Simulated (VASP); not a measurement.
# WS2 in VASP: relaxation of cell and atoms with r2SCAN+rVV10

Aim: the relaxation of cell and atoms of WS2 with r2SCAN+rVV10.

Program: VASP 6.6.1. These are calculated values, not measurements. Logs are shortened: lines on timing, memory, paths and dates and some standing lists are left out, and cuts for length are marked.

**1. Starting point**

The cell holds a sheet with vacuum, 3 atoms: a = 3.170 Å, b = 3.170 Å, c = 19.140 Å, α = 90.00°, β = 90.00°, γ = 120.00°.

The cell was built by a generator and needn't be a form met in nature.

**2. Relaxation of cell and atoms, r2SCAN+rVV10**

Input file INCAR:

```
SYSTEM = WS2
ALGO = Normal
BPARAM = 11.95
CPARAM = 0.0093
EDIFF = 1E-6
EDIFFG = -0.005
ENCUT = 600
IBRION = 2
ISIF = 3
ISMEAR = 0
IVDW_NL = 2
KPAR = 4
LASPH = .True.
LATTICE_CONSTRAINTS = .TRUE. .TRUE. .FALSE.
LCHARG = .False.
LMIXTAU = .True.
LREAL = .False.
LUSE_VDW = .True.
LWAVE = .False.
METAGGA = R2SCAN
NELM = 120
NSW = 60
PREC = Accurate
SIGMA = 0.03
```

Input file KPOINTS:

```
k-points
0
Gamma
  12 12 1
  0 0 0
```

Input file POSCAR:

```
WS2
1.0
    3.1700000000      0.0000000000      0.0000000000
   -1.5850000000      2.7453005300      0.0000000000
    0.0000000000      0.0000000000     19.1400000000
S W
2 1
Direct
    0.6666670000      0.3333330000      0.4179728300
    0.6666670000      0.3333330000      0.5820271700
    0.3333330000      0.6666670000      0.5000000000
```

Potentials or basis: VASP PAW PBE potentials, release 64 (S, W_sv).

The run is started by

```console
$ cat potpaw_PBE.64/S/POTCAR potpaw_PBE.64/W_sv/POTCAR > POTCAR
$ mpirun -np 4 vasp_std > vasp.out
```

OUTCAR:

```text
SYSTEM = WS2
   BPARAM = 11.95
   EDIFF = 1E-6
   EDIFFG = -0.005
   ENCUT = 600
   IBRION = 2
   ISIF = 3
   ISMEAR = 0
   IVDW_NL = 2
   LASPH = .True.
   LREAL = .False.
   METAGGA = R2SCAN
   NELM = 120
   NSW = 60
   PREC = Accurate

 ion  position               nearest neighbor table
   1  0.667  0.333  0.418-   3 2.41   3 2.41   3 2.41
   2  0.667  0.333  0.582-   3 2.41   3 2.41   3 2.41
   3  0.333  0.667  0.500-   1 2.41   2 2.41   1 2.41   2 2.41   1 2.41   2 2.41

  LATTYP: Found a hexagonal cell.
 ALAT       =     3.1700000000
 C/A-ratio  =     6.0378548896

  Lattice vectors:

 A1 = (   3.1700000000,   0.0000000000,   0.0000000000)
 A2 = (  -1.5850000000,   2.7453005300,   0.0000000000)
 A3 = (   0.0000000000,   0.0000000000,  19.1400000000)

Analysis of symmetry for initial positions (statically):
=====================================================================
 Subroutine PRICEL returns:
 Original cell was already a primitive cell.

 Routine SETGRP: Setting up the symmetry group for a
 hexagonal supercell.

 Subroutine GETGRP returns: Found 12 space group operations
 (whereof 12 operations were pure point group operations)
 out of a pool of 24 trial point group operations.

The static configuration has the point symmetry D_3h.

Analysis of symmetry for dynamics (positions and initial velocities):
=====================================================================
 Subroutine PRICEL returns:
 Original cell was already a primitive cell.

 Routine SETGRP: Setting up the symmetry group for a
 hexagonal supercell.

 Subroutine GETGRP returns: Found 12 space group operations
 (whereof 12 operations were pure point group operations)
 out of a pool of 24 trial point group operations.

The dynamic configuration has the point symmetry D_3h.

 Subroutine INISYM returns: Found 12 space group operations
 (whereof 12 operations are pure point group operations),
 and found     1 'primitive' translations

----------------------------------------------------------------------------------------

                                     Primitive cell

  volume of cell :     166.5678

  direct lattice vectors                    reciprocal lattice vectors
     3.170000000  0.000000000  0.000000000     0.315457413  0.182129422  0.000000000
    -1.585000000  2.745300530  0.000000000     0.000000000  0.364258845  0.000000000
     0.000000000  0.000000000 19.140000000     0.000000000  0.000000000  0.052246604

  length of vectors
     3.170000000  3.170000000 19.140000000     0.364258845  0.364258845  0.052246604

  position of ions in fractional coordinates (direct lattice)
     0.666667000  0.333333000  0.417972830
     0.666667000  0.333333000  0.582027170
     0.333333000  0.666667000  0.500000000

  ion indices of the primitive-cell ions
   primitive index   ion index
                 1           1
                 2           2
                 3           3

----------------------------------------------------------------------------------------

 KPOINTS: k-points

Automatic generation of k-mesh.
 Grid dimensions read from file:
 generate k-points for:   12   12    1

 Generating k-lattice:

  Cartesian coordinates                     Fractional coordinates (reciprocal lattice)
     0.026288118  0.015177452  0.000000000     0.083333333  0.000000000  0.000000000
     0.000000000  0.030354904  0.000000000     0.000000000  0.083333333  0.000000000
     0.000000000  0.000000000  0.052246604     0.000000000  0.000000000  1.000000000

  Length of vectors
     0.030354904  0.030354904  0.052246604

  Shift w.r.t. Gamma in fractional coordinates (k-lattice)
     0.000000000  0.000000000  0.000000000

 Subroutine IBZKPT returns following result:
 ===========================================

 Found     19 irreducible k-points:

 Following reciprocal coordinates:
            Coordinates               Weight
  0.000000  0.000000  0.000000      1.000000
  0.083333  0.000000  0.000000      6.000000
  0.166667 -0.000000  0.000000      6.000000
  0.250000 -0.000000  0.000000      6.000000
  0.333333 -0.000000  0.000000      6.000000
  0.416667 -0.000000  0.000000      6.000000
[... 11 lines left out ...]
  0.333333  0.250000  0.000000     12.000000
  0.333333  0.333333  0.000000      2.000000
   k-points           NKPTS =     19   k-points in BZ     NKDIM =     19   number of bands    NBANDS=     17
   number of dos      NEDOS =    301   number of ions     NIONS =      3
   total plane-waves  NPLWV = 125440
   dimension x,y,z NGX =    28 NGY =   28 NGZ =  160
   dimension x,y,z NGXF=    56 NGYF=   56 NGZF=  320
   ions per type =               2   1
   NGX,Y,Z   is equivalent  to a cutoff of  14.68, 14.68, 13.90 a.u.
   NGXF,Y,Z  is equivalent  to a cutoff of  29.37, 29.37, 27.79 a.u.
 SYSTEM =  WS2
   PREC   = accura    normal or accurate (medium, high low for compatibility)
   ISTART =      0    job   : 0-new  1-cont  2-samecut
   ICHARG =      2    charge: 1-file 2-atom 10-const
   ISPIN  =      1    spin polarized calculation?
   LNONCOLLINEAR =      F non collinear calculations
   LSORBIT =      F    spin-orbit coupling
   LASPH  =      T    aspherical Exc in radial PAW
   ENCUT  =  600.0 eV  44.10 Ry    6.64 a.u.   6.33  6.33 38.23*2*pi/ulx,y,z
   NELM   =    120;   NELMIN=  2; NELMDL= -5     # of ELM steps
   EDIFF  = 0.1E-05   stopping-criterion for ELM
   LREAL  =      F    real-space projection
   EDIFFG = -.5E-02   stopping-criterion for IOM
   NSW    =     60    number of steps for IOM
   IBRION =      2    ionic relax: 0-MD 1-quasi-New 2-CG
   NFREE  =      1    steps in history (QN), initial steepest desc. (CG)
   ISIF   =      3    stress and relaxation
   ISYM   =      2    0-nonsym 1-usesym 2-fastsym
   POTIM  = 0.5000    time-step for ionic-motion
   TEBEG  =    0.0;   TEEND  =   0.0 temperature during run
   PSTRESS=    0.0 pullay stress
   NELECT =      26.0000    total number of electrons
   NUPDOWN=      -1.0000    fix difference up-down
   EMIN   =  10.00;   EMAX   =-10.00  energy-range for DOS
   EFERMI =   0.00;   METHOD = LEGACY
   ISMEAR =     0;   SIGMA  =   0.03  broadening in eV -4-tet -1-fermi 0-gaus
   EFERMI_NEDOS =   21; number of points for ismear=-14 and -15
   IALGO  =     38    algorithm
   IMIX   =      4    mixing-type and parameters
     AMIX     =   0.40;   BMIX     =  1.00
     AMIX_MAG =   1.60;   BMIX_MAG =  1.00
  volume/ion in A,a.u.               =      55.52       374.69
  Fermi-wavevector in a.u.,A,eV,Ry     =   0.881459  1.665716 10.571325  0.776970
  Thomas-Fermi vector in A             =   2.001958
   LORBIT       =      0    0 simple, 1 ext, 2 COOP (PROOUT), +10 PAW based schemes
   METAGGA = R2SCAN    functional components
   LHFCALC =     F    Hartree Fock is set to
   AEXX    =    0.0000 exact exchange contribution
   IVDW_NL    =     2    kernel type
   BPARAM     =11.9500
   IVDW    =     0    specifies the selected vdW correction
   LEPSILON=     F    determine dielectric tensor
   LRPA    =     F    only Hartree local field effects (RPA)
 conjugate gradient relaxation of ions
 non-spin polarized calculation
 Gauss-broadening in eV      SIGMA  =   0.03
  energy-cutoff  :      600.00
  volume of cell :      166.57
 maximum number of plane-waves:      5595
 NGX is ok and might be reduce to    28
   NGX = 13   NGY = 13   NGZ = 77

--------------------------------------- Ionic step        1  -------------------------------------------

 number of electron      25.9999997 magnetization

 Free energy of the ion-electron system (eV)
  ---------------------------------------------------
  ext. energy  EPLUGINS =         0.00000000
  ---------------------------------------------------
  free energy    TOTEN  =       -69.39262548 eV

  energy without entropy =      -69.39262548  energy(sigma->0) =      -69.39262548

------------------------ aborting loop because EDIFF is reached ----------------------------------------

  FORCE on cell =-STRESS in cart. coord.  units (eV):
  Direction    XX          YY          ZZ          XY          YZ          ZX
  --------------------------------------------------------------------------------------
  -------------------------------------------------------------------------------------
  Total       -0.0154844     -0.0154844     -0.3960223      0.0000000      0.0000000      0.0000000
  in kB       -0.1489406     -0.1489406     -3.8092466      0.0000000      0.0000000      0.0000000
  external PRESSURE =      -1.3690426 kB  Pullay stress =       0.0000000 kB

 VOLUME and BASIS-vectors are now :
 -----------------------------------------------------------------------------
  energy-cutoff  :      600.00
  volume of cell :      166.57
      direct lattice vectors                 reciprocal lattice vectors
     3.170000000  0.000000000  0.000000000     0.315457413  0.182129422  0.000000000
    -1.585000000  2.745300530  0.000000000     0.000000000  0.364258845  0.000000000
     0.000000000  0.000000000 19.140000000     0.000000000  0.000000000  0.052246604
[... 112 lines left out ...]
 POSITION                                       TOTAL-FORCE (eV/Angst)
 -----------------------------------------------------------------------------------
      1.58775      0.91668      8.00770        -0.000000      0.000000     -0.000350
      1.58775      0.91668     11.13230        -0.000000      0.000000      0.000350
     -0.00000      1.83337      9.57000         0.000000     -0.000000      0.000000
 -----------------------------------------------------------------------------------
    total drift:                                0.000178     -0.000103      0.000000

  FREE ENERGIE OF THE ION-ELECTRON SYSTEM (eV)
  ---------------------------------------------------
  free  energy   TOTEN  =       -69.3934214777 eV

  energy  without entropy=      -69.3934214777  energy(sigma->0) =      -69.39342148

--------------------------------------- Ionic step        5  -------------------------------------------

 number of electron      25.9999997 magnetization

 Free energy of the ion-electron system (eV)
  ---------------------------------------------------
  ext. energy  EPLUGINS =         0.00000000
  ---------------------------------------------------
  free energy    TOTEN  =       -69.39346766 eV

  energy without entropy =      -69.39346766  energy(sigma->0) =      -69.39346766

 E-fermi :  -1.6853     XC(G=0):  -4.1222

 val. band max:       -1.9043501695   @ k =   0.3333   0.3333   0.0000
 cond. band min:       0.0623468522   @ k =   0.3333   0.3333   0.0000
 fundamental gap:      1.9666970217
 Fermi energy:        -1.6853109055

 k-point     1 :       0.0000    0.0000    0.0000
  band No.  band energies     occupation
      1     -77.8396      2.00000
      2     -41.4346      2.00000
      3     -41.2704      2.00000
      4     -41.2704      2.00000
      5     -17.4071      2.00000
      6     -15.6732      2.00000
[... 9 lines left out ...]
     16       1.3548      0.00000
     17       1.3548      0.00000
[... 380 lines left out ...]
 POSITION                                       TOTAL-FORCE (eV/Angst)
 -----------------------------------------------------------------------------------
      1.58672      0.91609      8.00687        -0.000000      0.000000      0.002123
      1.58672      0.91609     11.13313        -0.000000      0.000000     -0.002123
     -0.00000      1.83218      9.57000         0.000000      0.000000      0.000000
 -----------------------------------------------------------------------------------
    total drift:                                0.000179     -0.000103      0.000000

  FREE ENERGIE OF THE ION-ELECTRON SYSTEM (eV)
  ---------------------------------------------------
  free  energy   TOTEN  =       -69.3934676645 eV

  energy  without entropy=      -69.3934676645  energy(sigma->0) =      -69.39346766

 reached required accuracy - stopping structural energy minimisation
```

Wall time 37 min (4 MPI ranks of Intel Xeon Platinum 8488C (Sapphire Rapids), shared host); peak memory 0.86 GiB.

Results:

```
Free energy                            : -69.3935 eV
Relaxed volume                         : 55.64 Å³/atom
Relaxed cell                           : a = 3.173 Å, b = 3.173 Å, c = 19.140 Å, α = 90.00°, β = 90.00°, γ = 120.00°
Space group after relaxing (to 0.05 Å) : P-6m2 (No. 187)
Energy gained by relaxing              : 0.3 meV/atom
Ionic steps                            : 5
Band gap on the k mesh                 : 1.97 eV, direct
```

Forces in eV/Å, atoms in the order of the input:
```
S    0.000  0.000  0.002
S    0.000  0.000 -0.002
W    0.000  0.000  0.000
```

The path:
```tsv
step	energy change (eV)	largest force (eV/Å)	pressure (GPa)	volume (Å³)
1	0.0000	0.1210	-0.14	166.57
2	-0.0006	0.0069	0.10	166.48
3	-0.0007	0.0070	0.07	166.49
4	-0.0008	0.0004	-0.05	167.15
5	-0.0008	0.0021	-0.01	166.93
```

Final structure:
```
CELL_PARAMETERS angstrom
3.17343 0.00000 0.00000
-1.58671 2.74827 0.00000
0.00000 0.00000 19.14000
ATOMIC_POSITIONS crystal
S 0.66667 0.33333 0.41833
S 0.66667 0.33333 0.58167
W 0.33333 0.66667 0.50000
```

Levels at points of the mesh, in eV from the valence-band top:
```tsv
k point	band 9	band 10	band 11	band 12	band 13	band 14	band 15	band 16	band 17
(0.00, 0.00, 0.00)	-3.03	-2.25	-1.74	-1.74	-0.02	3.11	3.11	3.26	3.26
(0.50, 0.00, 0.00)	-4.64	-3.61	-2.28	-1.39	-0.98	3.06	3.51	4.42	5.03
```

Caveat: the PAW data sets were made with another functional, which shifts forces and pressure a little; spin-orbit coupling is left out, which moves the levels of the heavy elements.
